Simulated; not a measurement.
# RbScS2: the cost of one run

All numbers below are computed with an electronic-structure code (DFT PBE, plane waves, PAW, scalar-relativistic, no spin polarisation).

**1. The system as given**

The cell holds 4 atoms (RbS2Sc): a = 3.927 Å, b = 4.010 Å, c = 18.871 Å, α = 90.00°, β = 90.00°, γ = 59.47°.

As a file:

```xyz
4
Lattice="3.9273 0.0000 0.0000 2.0371 3.4537 0.0000 0.0000 0.0000 18.8711" Properties=species:S:1:pos:R:3 pbc="T T T"
Rb    5.3842    3.3752    1.2914
Sc    1.7998    1.1657    5.4512
S     0.1760    0.1448    6.7022
S     3.8022    2.1010    3.4898
```

**2. The run**

input.yaml

```yaml
crystal:
  lattice:
    - [3.927345, 0.0, 0.0]
    - [2.037062, 3.453728, 0.0]
    - [0.0, 0.0, 18.871123]
  atoms:
    - { symbol: Rb, position: [0.864056, 0.977268, 0.068431] }
    - { symbol: Sc, position: [0.283192, 0.337533, 0.288862] }
    - { symbol: S, position: [0.023059, 0.041936, 0.355159] }
    - { symbol: S, position: [0.652596, 0.608332, 0.184929] }
kpoints:
  mp_grid: { grid: [4, 4, 1] }
magnetization:
  spin_polarized: false
scf:
  occupations: { method: cold, width: 0.15 }
hamiltonian:
  pseudopotentials: { kind: paw }
  xc: pbe
basis:
  ecutwfc: 420
md:
  timestep: 1.5
  n_steps: 30
  ensemble: nve
  temperature: 300.0
  initial_velocities: maxwell_boltzmann
  seed: 429989
```

On the command line:

```
$ dft run input.yaml --threads 2 --pin off --max-ram 2560MiB --backend cpu --events-out ev --progress --plain --runs-dir out
```

What time and memory should one allow on 2 threads of Intel Xeon Platinum 8488C (Sapphire Rapids), shared host?

About 34 s, with a peak of 0.53 GiB.
